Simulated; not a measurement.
**LaP (rocksalt structure)**

Level of theory: DFT, PBE, scalar-relativistic, no spin polarisation; plane waves to 420 eV with PAW datasets, Γ-centred 10×10×10 mesh, 0.05 eV Gaussian smearing. The datasets are the program's generated set soft_2.

```
La P
1.0
     0.00000    3.02653    3.02653
     3.02653    0.00000    3.02653
     3.02653    3.02653    0.00000
La P
1 1
Direct
  0.50000 0.50000 0.50000
  0.00000 0.00000 0.00000
```

The start was a prototype's sites filled with these elements; the Crystallography Open Database holds the compound in this structure.

The run above is the reference. The same cell was run again with other input settings; several of them aren't fit for production, so the rows show the settings' effect and aren't properties of the material.

```tsv
keys changed	outcome	ΔE (meV/atom)	P (GPa)	gap on the mesh (eV)	cell moment (μB)	largest force component (eV/Å)	SCF iterations	rough core-seconds	new warnings
none (reference)	converged	0.0	0.0	metal	–	0.000	–	–	–
basis.ecutwfc: 420 → "40.4 Ry"; hamiltonian.xc: "pbe" → "revpbe"	converged	–	1.2	metal	–	0.000	6	8	–
scf.occupations.method: "gaussian" → "fermi_dirac"; scf.occupations.width: 0.05 → 0.1	converged	0.3	0.0	metal	–	0.000	6	5	–
kpoints.mp_grid.grid: [10, 10, 10] → [7, 7, 7]	converged	2.1	0.0	metal	–	0.000	6	1.8	–
basis.xc_grid: 4	converged	0.0	0.0	metal	–	0.000	6	4	–
scf.occupations.method: "gaussian" → "cold"; scf.occupations.width: 0.05 → 0.005; scf.initial_density.chi_scale: 0.0	converged	0.0	0.0	metal	–	0.000	8	4	–
```

These changes also left energy (to 0.1 meV/atom), pressure, gap, moment and forces as in the reference: basis.xc_grid: 2 | scf.lower_state_search: "off".

ΔE is the energy with the smearing extrapolated to zero. It is left out where the change alters the Hamiltonian or the spin treatment. The varied runs start from atomic densities (corrected by the program's trained start where that serves), with the default search for lower states unless a row changes it.

Task: What happens with these changes: kpoints.mp_grid.grid: [10, 10, 10] → [15, 15, 15]?

Result: outcome converged, ΔE (meV/atom) -0.4, P (GPa) 0.0, gap on the mesh (eV) metal, largest force component (eV/Å) 0.000, SCF iterations 6, rough core-seconds 8.

1 further run (cut off, refused for memory, with changed atoms or starts, or in doubt) is left out.

Of the reference: For elements this heavy, spin–orbit coupling would shift levels and gaps; it isn't included here.

Hardware for the timed runs behind this: 2 threads of Arm Neoverse N1. The hosts were shared, and the program was a development build.
